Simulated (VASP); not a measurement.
# Si: nudged elastic band

Si, defect, 15 atoms in the cell. PBE, nudged elastic band; PAW potentials Si (PBE set).

Path: a Si atom hops into a neighbouring Si vacancy; Moving images: 3.

## Input

INCAR.step1:
```
PREC     = Normal         # precision mode
ENCUT    = 300            # plane-wave cutoff, eV
EDIFF    = 0.001          # SCF threshold, eV
ISMEAR   = 0              # smearing method
SIGMA    = 0.05           # smearing width, eV
LREAL    = Auto         
LASPH    = True           # aspherical terms in the spheres
NELM     = 100            # most SCF steps
ALGO     = Normal         # electronic algorithm
LWAVE    = False          # write WAVECAR
LCHARG   = False          # write CHGCAR
ISYM     = 0            
IBRION   = 2              # ionic algorithm
NSW      = 100            # ionic steps
ISIF     = 2              # what is computed and relaxed
EDIFFG   = -0.02          # ionic threshold
POTIM    = 0.5            # step
KPAR     = 3             
```

INCAR.step3, as INCAR.step1 but for:
```
- IBRION = 2
- NSW = 100
- ISIF = 2
- EDIFFG = -0.02
- POTIM = 0.5
- KPAR = 3
+ IBRION = 1
+ POTIM = 0.3
+ NSW = 200
+ EDIFFG = -0.05
+ SPRING = -5
+ IMAGES = 3
```

KPOINTS:
```
Automatic mesh
0
Gamma
  4 4 4
  0 0 0
```

00/POSCAR:
```
Si
1.0
    0.0000000000      5.4437023730      5.4437023730
    5.4437023730      0.0000000000      5.4437023730
    5.4437023730      5.4437023730      0.0000000000
Si
15
Direct
    0.2498043515      0.2498037211      0.7501962676
    0.2498048319      0.7501955106      0.2498039878
    0.2498043331      0.7501957910      0.7501953995
    0.7501944966      0.2498049532      0.2498042709
    0.7501955119      0.2498045886      0.7501952096
    0.7501962391      0.7501965442      0.2498032081
    0.7500007567      0.7499992399      0.7500005886
    0.3732922445      0.3732918076      0.3732912054
    0.3732916060      0.3732912322      0.8801256968
    0.3732917357      0.8801239559      0.3732918691
    0.3750402064      0.8749874459      0.8749864880
    0.8801234407      0.3732917680      0.3732927312
    0.8749870274      0.3750414169      0.8749860352
    0.8749867046      0.8749863367      0.3750401717
    0.8749865139      0.8749856883      0.8749868704
```

01/POSCAR:
```
Si
1.0
    0.0000000000      5.4437023730      5.4437023730
    5.4437023730      0.0000000000      5.4437023730
    5.4437023730      5.4437023730      0.0000000000
Si
15
Direct
    0.2523918383      0.2523913464      0.7508648547
    0.2523922208      0.7508639836      0.2523915341
    0.2518967275      0.7522435960      0.7522430325
    0.7508633799      0.2523923106      0.2523918008
    0.7522432941      0.2518968270      0.7522430235
    0.7522438241      0.7522437689      0.2518959018
    0.7520971488      0.7520961929      0.7520970051
    0.3450080047      0.3450075640      0.3450071276
    0.3758404862      0.3758399401      0.8808893498
    0.3758403944      0.8808882080      0.3758405318
    0.3771516375      0.8770355621      0.8770349111
    0.8808875689      0.3758406718      0.3758410852
    0.8770352299      0.3771526558      0.8770345516
    0.8770350834      0.8770347036      0.3771518266
    0.8770731617      0.8770726693      0.8770734637
```

02/POSCAR:
```
Si
1.0
    0.0000000000      5.4437023730      5.4437023730
    5.4437023730      0.0000000000      5.4437023730
    5.4437023730      5.4437023730      0.0000000000
Si
15
Direct
    0.2549793251      0.2549789717      0.7515334418
    0.2549796097      0.7515324567      0.2549790804
    0.2539891220      0.7542914011      0.7542906654
    0.7515322632      0.2549796680      0.2549793308
    0.7542910762      0.2539890654      0.7542908374
    0.7542914091      0.7542909936      0.2539885955
    0.7541935408      0.7541931459      0.7541934217
    0.3167237649      0.3167233203      0.3167230497
    0.3783893663      0.3783886480      0.8816530028
    0.3783890530      0.8816524602      0.3783891944
    0.3792630685      0.8790836782      0.8790833343
    0.8816516971      0.3783895755      0.3783894392
    0.8790834324      0.3792638947      0.8790830681
    0.8790834621      0.8790830705      0.3792634815
    0.8791598096      0.8791596502      0.8791600570
```

03/POSCAR:
```
Si
1.0
    0.0000000000      5.4437023730      5.4437023730
    5.4437023730      0.0000000000      5.4437023730
    5.4437023730      5.4437023730      0.0000000000
Si
15
Direct
    0.2575668119      0.2575665971      0.7522020289
    0.2575669986      0.7522009297      0.2575666268
    0.2560815165      0.7563392061      0.7563382984
    0.7522011465      0.2575670253      0.2575668608
    0.7563388584      0.2560813038      0.7563386512
    0.7563389940      0.7563382183      0.2560812892
    0.7562899329      0.7562900988      0.7562898382
    0.2884395250      0.2884390767      0.2884389719
    0.3809382465      0.3809373559      0.8824166557
    0.3809377116      0.8824167123      0.3809378570
    0.3813744995      0.8811317944      0.8811317574
    0.8824158253      0.3809384793      0.3809377932
    0.8811316348      0.3813751335      0.8811315846
    0.8811318409      0.8811314374      0.3813751364
    0.8812464575      0.8812466312      0.8812466503
```

04/POSCAR:
```
Si
1.0
    0.0000000000      5.4437023730      5.4437023730
    5.4437023730      0.0000000000      5.4437023730
    5.4437023730      5.4437023730      0.0000000000
Si
15
Direct
    0.2601542987      0.2601542224      0.7528706159
    0.2601543875      0.7528694028      0.2601541731
    0.2581739110      0.7583870111      0.7583859314
    0.7528700298      0.2601543827      0.2601543907
    0.7583866406      0.2581735422      0.7583864651
    0.7583865790      0.7583854430      0.2581739829
    0.7583863250      0.7583870518      0.7583862547
    0.2601552852      0.2601548331      0.2601548941
    0.3834871267      0.3834860638      0.8831803087
    0.3834863702      0.8831809645      0.3834865196
    0.3834859306      0.8831799105      0.8831801806
    0.8831799535      0.3834873831      0.3834861472
    0.8831798373      0.3834863724      0.8831801011
    0.8831802196      0.8831798043      0.3834867913
    0.8833331054      0.8833336121      0.8833332436
```

POSCAR.step1:
```
Si
1.0
    0.0000000000      5.4437023730      5.4437023730
    5.4437023730      0.0000000000      5.4437023730
    5.4437023730      5.4437023730      0.0000000000
Si
15
Direct
    0.2500000000      0.2500000000      0.7500000000
    0.2500000000      0.7500000000      0.2500000000
    0.2500000000      0.7500000000      0.7500000000
    0.7500000000      0.2500000000      0.2500000000
    0.7500000000      0.2500000000      0.7500000000
    0.7500000000      0.7500000000      0.2500000000
    0.7500000000      0.7500000000      0.7500000000
    0.3750000000      0.3750000000      0.3750000000
    0.3750000000      0.3750000000      0.8750000000
    0.3750000000      0.8750000000      0.3750000000
    0.3750000000      0.8750000000      0.8750000000
    0.8750000000      0.3750000000      0.3750000000
    0.8750000000      0.3750000000      0.8750000000
    0.8750000000      0.8750000000      0.3750000000
    0.8750000000      0.8750000000      0.8750000000
```

POSCAR.step2:
```
Si
1.0
    0.0000000000      5.4437023730      5.4437023730
    5.4437023730      0.0000000000      5.4437023730
    5.4437023730      5.4437023730      0.0000000000
Si
15
Direct
    0.2500000000      0.2500000000      0.7500000000
    0.2500000000      0.7500000000      0.2500000000
    0.2500000000      0.7500000000      0.7500000000
    0.7500000000      0.2500000000      0.2500000000
    0.7500000000      0.2500000000      0.7500000000
    0.7500000000      0.7500000000      0.2500000000
    0.7500000000      0.7500000000      0.7500000000
    0.2500000000      0.2500000000      0.2500000000
    0.3750000000      0.3750000000      0.8750000000
    0.3750000000      0.8750000000      0.3750000000
    0.3750000000      0.8750000000      0.8750000000
    0.8750000000      0.3750000000      0.3750000000
    0.8750000000      0.3750000000      0.8750000000
    0.8750000000      0.8750000000      0.3750000000
    0.8750000000      0.8750000000      0.8750000000
```

Commands (each step's output is kept before the next begins):
```
cat potpaw_PBE.64/Si/POTCAR > POTCAR
cp INCAR.step1 INCAR
cp POSCAR.step1 POSCAR
mpirun -np 3 vasp_std > vasp.out
cp POSCAR.step2 POSCAR
mpirun -np 3 vasp_std > vasp.out
# 00 and 04 hold the relaxed ends, the second shifted as a whole so that the mean position stays; the images between are interpolated (pair-distance (IDPP))
cp INCAR.step3 INCAR
mpirun -np 3 vasp_std > vasp.out
```

## Result

- Barrier (eV): 0.867
- Barrier of the reverse step (eV): 0.867
- Energy of the second end over the first (eV): 0.000
- Top of the path (share of its length): 0.50
- Length of the path (Å): 3.16
- Steps of the band: 39
- Ionic steps, all stages: 49
- Electronic steps, all stages: 405

Energy along the relaxed band:

| Image | Distance along the path (Å) | Energy above the first end (eV) | Slope along the path (eV/Å) | Largest force across the path (eV/Å) |
|---|---|---|---|---|
| 0 | 0.000 | 0.000 | relaxed end |  |
| 1 | 0.751 | 0.071 | 0.226 | 0.017 |
| 2 | 1.596 | 0.864 | -0.180 | 0.015 |
| 3 | 2.440 | 0.065 | 0.025 | 0.045 |
| 4 | 3.161 | -0.000 | relaxed end |  |

The cell is Si (16 atoms) with one Si atom missing.

The two ends have the same energy within 0.01 eV.

Limits: the cell holds 15 atoms, so the vacancy or interstitial meets its own images and the barrier isn't that of a lone defect; the middle image stays on the straight, symmetric line between the sites; a way around it wasn't tried.

VASP 6.6.1 took 772 s on 3 cores (Intel Xeon 6975P-C (Granite Rapids)), a shared host.
